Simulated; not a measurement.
The elements of this relaxed trial crystal are hidden behind letters.

```
lattice vectors (Å)
   6.2642    0.0000    0.0000
   0.0000    6.2642    0.0000
   0.0000    0.0000    4.4813
fractional positions
X 0.0000 0.5000 0.5000
X 0.5000 0.0000 0.5000
Z 0.0000 0.0000 0.0000
Q 0.8086 0.8086 0.2254
Q 0.1914 0.1914 0.2254
Q 0.1914 0.8086 0.7746
Q 0.8086 0.1914 0.7746
```

Method: DFT PBE, scalar-relativistic, plane waves, PAW. Cutoff 420 eV, Γ-centred 4×4×6 mesh (7-atom cell), Gaussian smearing of 0.02 eV, no spin polarisation.

```
Space group                              : P-42m (No. 111)
Conventional cell                        : a = 6.264 Å, c = 4.481 Å
Volume per atom                          : 25.12 Å³
Density                                  : 4.88 g/cm³
Energy over the elements                 : −2.890 eV/atom
Gap on the 4×4×6 mesh of the 7-atom cell : 2.92 eV
```

Energies are uncorrected and count from the elements' standard states at the same level.

Q: X is an s-block element of period 6, Z is a d-block element of period 6 and Q is a p-block element of period 2. Which elements are they?

A: X = Ba, Z = Hf, Q = O, so the formula is Ba2HfO4. Density times volume gives a mean mass of 4.88 × 25.12/1.6605 = 73.8 u per atom, and this set has 73.9 u. Ba is surrounded by 4 O at 2.59 Å and 4 Hf at 3.85 Å; around Hf lie 4 O at 1.97 Å, 8 Ba at 3.85 Å and 4 O at 3.86 Å; O is surrounded by 1 Hf at 1.97 Å and 2 Ba at 2.59 Å. Other sets within the hints have nearly the same mass, so mass alone doesn't settle it; this one was computed.

These runs have no spin–orbit coupling, which can matter for Hf. Kohn–Sham gaps at this level usually fall short of measured ones. A structure relaxed within its symmetry needn't be a true minimum.

Wall-clock times with 7 atoms in the input, where recorded: PBE single point, 3.6 s; PBE cell relaxation (2 runs), 50 to 85 s each. They ran on one thread of AMD EPYC 9R45 (Zen 5). Launch command: `dft run input.yaml --threads 1 --pin off --max-ram 2560MiB --backend cpu --events-out ev --progress --plain --runs-dir out`. This isn't a like-for-like benchmark. The hosts were shared with other jobs. The program was a development build.
